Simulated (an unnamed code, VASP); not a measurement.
## One calculation of C, two programs

```
CELL_PARAMETERS angstrom
4.25517 0.00000 0.00000
0.00000 4.25517 0.00000
0.00000 0.00000 1.28229
ATOMIC_POSITIONS crystal
C 0.50000 0.50000 0.50000
```

The cell was built by a generator and needn't be a form met in nature.

Alike in both runs: task relaxation of cell and atoms; functional PBE; dispersion D4; k mesh 6 × 6 × 20; occupations fermi-dirac, width 0.05 eV; no spin polarisation.

|  | VASP | unnamed code |
| --- | --- | --- |
| version | VASP 6.6.1 | unnamed code |
| potentials or method | VASP PAW PBE potentials, release 64 (C) | unnamed-code PAW |
| plane-wave cutoff (eV) | 600 | 420 |
| valence electrons in the cell | 4 | 4 |

The unnamed code gave:

| Quantity | Value |
| --- | --- |
| gap on the k mesh at the Fermi level, each at its own relaxed structure (eV) | none |
| relaxed volume (Å³/atom) | 13.77 |
| relaxed cell length with the largest relative difference (Å) | 3.277 |
| energy change over the relaxation (meV/atom) | -72 |

**Question.** Which values does VASP return?

**Answer.** gap on the k mesh at the Fermi level, each at its own relaxed structure (eV): none; relaxed volume (Å³/atom): 13.72; relaxed cell length with the largest relative difference (Å): 3.273; energy change over the relaxation (meV/atom): -80.

A gap of «none» marks a metal or a gap that the smearing closes.

Caveats: the volume moved by over 15 %; pairwise dispersion overbinds metals, which lowers pressure and volume; the plane-wave basis is chosen anew once the cell has moved, so the energies of steps on either side of that aren't comparable (unnamed code); the pressure holds a Pulay correction of +0.4 GPa for the finite cutoff (unnamed code).

How long it took:

|  | VASP | unnamed code |
| --- | --- | --- |
| wall time | not given | 12 s |
| run on | 1 core | 2 threads |
| processor | Intel Xeon Platinum 8259CL (Skylake/Cascade Lake) | Arm Neoverse V1 |
| launch command | `mpirun -np 1 vasp_std > vasp.out` | `dft run input.yaml --threads 2 --pin off --max-ram 5632MiB --backend cpu --events-out ev --progress --plain --runs-dir out` |

Each run was timed once on a host shared with other jobs, which can slow it. The unnamed code's time covers its whole relaxation, of 15 steps. The unnamed code was a development build. These times show the scale of the cost.
